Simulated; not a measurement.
# Ca2Si: a single-point run

Aim: a sound single-point run of Ca2Si. The structure is shown as the input types it. The cell is built on a prototype (antifluorite) and needn't be the phase found in nature.

Method: density functional or hybrid calculation with the settings of its input, plane waves (as first typed).

5 further runs of the same task are left out: 1 for a known fault of the program, 4 that didn't finish.

### Step 1. The structure to begin with

Symmetry: Fm-3m, No. 225, cubic system. Conventional cell: a = 7.159 Å, b = 7.159 Å, c = 7.159 Å, α = 90.00°, β = 90.00°, γ = 90.00°. Around Si (site symmetry m-3m) lie 8 Ca at 3.10 Å. Ca (site symmetry -43m) has 4 Si at 3.10 Å as nearest neighbours.

As a file:

```cif
data_structure
_symmetry_space_group_name_H-M 'Fm-3m'
_symmetry_Int_Tables_number 225
_cell_length_a 7.1594
_cell_length_b 7.1594
_cell_length_c 7.1594
_cell_angle_alpha 90.000
_cell_angle_beta 90.000
_cell_angle_gamma 90.000
_cell_volume 366.97
loop_
_atom_site_label
_atom_site_type_symbol
_atom_site_symmetry_multiplicity
_atom_site_Wyckoff_symbol
_atom_site_fract_x
_atom_site_fract_y
_atom_site_fract_z
_atom_site_occupancy
Si1 Si 4 a 0.00000 0.00000 0.00000 1
Ca1 Ca 8 c 0.25000 0.75000 0.75000 1
```

### Step 2. Running it

File input.yaml:

```yaml
crystal:
  lattice:
    - [0.0, 3.5797138328, 3.5797138328]
    - [3.5797138328, 0.0, 3.5797138328]
    - [3.5797138328, 3.5797138328, 0.0]
  atoms:
    - { symbol: Si, position: [0.0, 0.0, 0.0] }
    - { symbol: Ca, position: [0.25, 0.25, 0.25] }
    - { symbol: Ca, position: [0.75, 0.75, 0.75] }
kpoints:
  mp_grid: { grid: [4, 4, 4] }
hamiltonian:
  xc: pbe
scf:
  occupations: { method: fixed }
  n_extra_bands: 4
  max_iter: 5
output:
  forces: true
  stress: true
  eigenvalues: true
```

Launch:

```sh
> dft run input.yaml --threads 4 --pin off --max-ram 3686MiB --backend cpu --events-out ev --progress --plain --runs-dir out
```

What happens when this is run?

This run ends as converged. That alone doesn't make the input a sound one.

Look at the input: scf.max_iter is 5. The risk: too low a cap on iterations. It still converged here, which does not make the setting sound.

To check: delete scf.max_iter (the default then holds).

Of two timed runs behind this (inputs of 3 atoms), the shorter needed 0.33 s of wall time and the longer 0.35 s, on 4 threads (processor not recorded). Of these: PBE single point, 0.33 s. The program was a development build.
